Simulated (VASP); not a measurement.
Runs of VASP 6.6.1 on MgSe. The cell holds a slab with vacuum, 12 atoms: a = 3.892 Å, b = 3.892 Å, c = 27.761 Å, α = 90.00°, β = 90.00°, γ = 90.00°. The cell was built by a generator and needn't be a form met in nature.

| task | level | spin | cell | k mesh | grid for exact exchange (PRECFOCK) | screening parameter | mesh quality | gap on the mesh (eV) | largest force (eV/Å) |
| --- | --- | --- | --- | --- | --- | --- | --- | --- | --- |
| relaxation of the atoms | PBE | off | atoms relaxed | 7 × 7 × 1 | - | - | not flagged | 2.03 | 0.01 |
| work function | PBE | off | as given | 7 × 7 × 1 | - | - | not flagged | 2.03 | 0.01 |
| work function | PBE | off | as given | 11 × 11 × 1 | - | - | not flagged | (a) | 0.01 |
| work function | PBE | off | as given | 2 × 2 × 1 | - | - | coarse | 1.72 | (b) |
| work function | PBE | non-collinear, zero start, SOC | as given | 7 × 7 × 1 | - | - | not flagged | - | 0.01 |
| work function | HSE06 | off | as given | 5 × 5 × 1 | Fast | 0.2 1/A | not flagged | 2.91 | 0.14 |

Alike in all rows: potentials or basis VASP PAW PBE potentials, release 64 (Mg, Se); cutoff (eV) 520; smearing gaussian 0.03 eV.

Estimate the missing entries.

(a) 1.93; (b) 0.40.

Caveats: some runs use coarse meshes; the PAW data sets were made with another functional, which shifts forces and pressure a little (some runs).

A k mesh can miss the band edges, and rows without SOC leave out spin-orbit coupling on Se.

Run times: 6 timed runs behind this took 18 s to 8.7 min of wall time each (median 3.9 min), on 8 MPI ranks of Intel Xeon Platinum 8488C (Sapphire Rapids). Of these: PBE relaxation, 8.7 min. Launch command of the longest: `mpirun -np 8 vasp_std > vasp.out`. The hosts were shared, so the times are rough.
